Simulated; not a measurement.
Notes on SnIr

```yaml
crystal:
  lattice:
    - [4.12466, 0.00000, 0.00000]
    - [-2.06233, 3.57207, 0.00000]
    - [0.00000, 0.00000, 5.26961]
  atoms:
    - { symbol: Ir, position: [0.00000, 0.00000, 0.00000] }
    - { symbol: Ir, position: [0.00000, 0.00000, 0.50000] }
    - { symbol: Sn, position: [0.33330, 0.66670, 0.25000] }
    - { symbol: Sn, position: [0.66660, 0.33330, 0.75000] }
```

The numbers come from plane-wave PAW DFT: PBE, no spin polarisation, 420 eV, 9×9×7 Γ-centred k points, fermi-dirac occupations (width 0.1229 eV). Nothing was relaxed.

(1) Is the cell too large or too small?

(2) Describe some of the short contacts.

(3) What happens at the Fermi level?

(4) Which element gives electrons and which takes them?

Origin: a known structure type with other elements, at an estimated volume, so it need not be a known compound.

## Answers

(1) The pressure is 7.3 GPa (compression positive), so with the atoms held at these fractions the cell would first expand. The principal stresses 3.5, 3.5, 14.9 GPa differ, so its shape would change too.

(2) Ir–Ir at 2.63 Å: least valence density 0.51 e/Å³ and ELF 0.36 there. Ir–Sn at 2.72 Å: least valence density 0.39 e/Å³ and ELF 0.39 there. Both are smooth PAW fields, read partly inside the augmentation spheres.

(3) It is a metal, with about 2.8 states/eV a cell as the mean within 0.25 eV of the Fermi level, mostly Ir d (78 %) and Sn p (14 %).

(4) Bader charges in e: Sn +0.85, Ir -0.85. In the mean Sn gives up most and Ir takes most.

Time and hardware: the run behind this (4 atoms in its input) needed 44 s of wall time on one thread (processor not recorded). The program was a development build.
